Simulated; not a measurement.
This Ge structure is the end of a relaxation. The cell was found from a structure generator's guess, not taken from experiment.

Theory: DFT PBE, scalar-relativistic, plane waves, PAW. Cutoff 420 eV, Γ-centred mesh, Gaussian smearing, no spin polarisation.

```
Ge
1.0
     4.89168    2.82421    1.21396
    -4.89168    2.82421    1.21396
     0.00000   -5.64843    1.21396
Ge
4
Direct
  0.50000 0.50000 0.50000
  0.80549 0.19451 0.00000
  0.19451 0.00000 0.80549
  0.00000 0.80549 0.19451
```

Energies count from the standard state of Ge at the same level.

Problem. Find its symmetry and describe it.

Solution. R32 (No. 155). Conventional cell: a = 9.783 Å, c = 3.642 Å. Around Ge on a site of symmetry 32 lie 6 Ge at 2.63 Å; Ge on a site of symmetry 2 has 4 Ge at 2.63–2.65 Å.

Problem. How far does it lie from the standard state of Ge?

Solution. +0.47 eV/atom. So it is a metastable form at best.

Problem. Is it a metal?

Solution. Yes, bands cross the Fermi level on the 12×12×12 mesh.

Problem. From what recipe could a structure generator have reached it?

Solution. One such recipe: 4-, 6-connected net of one element (R32, No. 155). Other recipes can lead to the same cell.

The last run used a 12×12×12 mesh for its 4-atom cell and Gaussian smearing of 0.10 eV. A structure relaxed within its symmetry needn't be a true minimum.

Wall-clock times with 4 atoms in the input, where recorded: PBE single point, 7.5 s; PBE cell relaxation (2 runs), 78 s to 4.5 min each. They ran on one thread of Arm Neoverse V1. The times give a sense of scale, and aren't a controlled comparison. The hosts were shared, and the program was a development build.
